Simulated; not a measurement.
Method: DFT PBE, scalar-relativistic, plane waves, PAW. Settings: cutoff 420 eV, Γ-centred meshes spaced at most about 0.3 Å⁻¹, and about 0.25 Å⁻¹ or finer for metals (2π included), Gaussian smearing. Collinear spin in cells that started with moments and kept them past the coarse steps, no spin elsewhere.

Each of these unrelaxed guesses is relaxed in cell and atoms within its symmetry. A guess keeps its type if space group and coordination stay and the shape of the cell changes little (axis ratios within about 15 %, angles within 6°); the volume may change.

1. MgAuC4N4 (collinear spin from parallel moments)

```
Mg C Au N
1.0
     5.96056    0.00000    0.00000
     0.00000    5.96056    0.00000
     0.00000    0.00000    5.96056
Mg C Au N
1 4 1 4
Direct
  0.50000 0.50000 0.50000
  0.18568 0.18568 0.18568
  0.18568 0.81432 0.81432
  0.81432 0.18568 0.81432
  0.81432 0.81432 0.18568
  0.00000 0.00000 0.00000
  0.29901 0.29901 0.29901
  0.29901 0.70099 0.70099
  0.70099 0.29901 0.70099
  0.70099 0.70099 0.29901
```

2. PtWS3

```
Pt W S
1.0
     4.40432    0.00000    0.00000
    -2.20216    3.81426    0.00000
     0.00000    0.00000    5.91851
Pt W S
1 1 3
Direct
  0.33333 0.66667 0.50000
  0.00000 0.00000 0.00000
  0.66667 0.33333 0.67591
  0.66667 0.33333 0.32409
  0.66667 0.33333 0.00000
```

3. Al4NF

```
Al N F
1.0
     4.90991    0.00000    0.00000
    -2.45495    4.25210    0.00000
     0.00000    0.00000    4.02441
Al N F
4 1 1
Direct
  0.66667 0.33333 0.00000
  0.99951 0.49975 0.50000
  0.50025 0.49975 0.50000
  0.50025 0.00049 0.50000
  0.33333 0.66667 0.00000
  0.00000 0.00000 0.00000
```

4. Ir3Rh2

```
Ir Rh
1.0
     1.35120    0.78012   11.03251
    -1.35120    0.78012   11.03251
     0.00000   -1.56023   11.03251
Ir Rh
3 2
Direct
  0.30000 0.30000 0.30000
  0.50000 0.50000 0.50000
  0.70000 0.70000 0.70000
  0.90000 0.90000 0.90000
  0.10000 0.10000 0.10000
```

5. Al2In3As5

```
Al In As
1.0
    -2.00247    2.00247   14.15960
     2.00247   -2.00247   14.15960
     2.00247    2.00247  -14.15960
Al In As
2 3 5
Direct
  0.20000 0.20000 0.00000
  0.80000 0.80000 0.00000
  0.60000 0.60000 0.00000
  0.40000 0.40000 0.00000
  0.00000 0.00000 0.00000
  0.25000 0.75000 0.50000
  0.85000 0.35000 0.50000
  0.45000 0.95000 0.50000
  0.05000 0.55000 0.50000
  0.65000 0.15000 0.50000
```

Task: Which guesses survive the relaxation?

Result: Guesses 1, 4 and 5 keep their type.

```csv
guess,kept,start group,end group,V start (Å³/atom),V end,"b/a and c/a, end over start",nearest neighbours start,nearest neighbours end
1,yes,P-43m,P-43m,21.2,23.0,"1.00, 1.00","Au 4, C 1, Mg 4, N 1","Au 4, C 1, Mg 4, N 1"
2,no,P-6m2,P-6m2,19.9,21.2,"1.00, 1.62","Pt 6, S 2, W 3","Pt 6, S 3/4, W 3"
3,no,P-6m2,P-6m2,14.0,17.0,"1.00, 0.54","Al 6/8, F 18, N 6","Al 2/8, F 2, N 6"
4,yes,R-3m,R-3m,14.0,14.3,"1.00, 1.00","Ir 12, Rh 12","Ir 12, Rh 12"
5,yes,I-4m2,I-4m2,22.7,27.0,"1.00, 1.00","Al 4, As 4, In 4","Al 4, As 4, In 4"
```

Neighbours count within 15 % of an atom's shortest distance; end groups are read at 0.02 Å (0.05 Å in metals).

Weakly bound directions are ill-defined at this level, which has no dispersion term (PtWS3 P-6m2). These runs have no spin–orbit coupling, which can matter for Au, Ir, Pt and W. The magnetic state reached may not be the lowest. Cells relaxed within their symmetry can be saddle points.

In counts of neighbours, a slash parts the counts of unlike sites.

Time and hardware: 5 of the runs behind this (PBE cell relaxation; inputs of 5 to 10 atoms) took 2.2 to 12 min of wall time each (median 4.6 min), on 1 to 4 threads of AMD EPYC (Zen 3) or Intel Xeon at 2.5 GHz (Skylake/Cascade Lake). Launch command of the longest: `dft run input.yaml --threads 4 --pin off --max-ram 8192MiB --backend cpu --events-out ev --progress --plain --runs-dir out`. The hosts were shared, and the program was a development build.
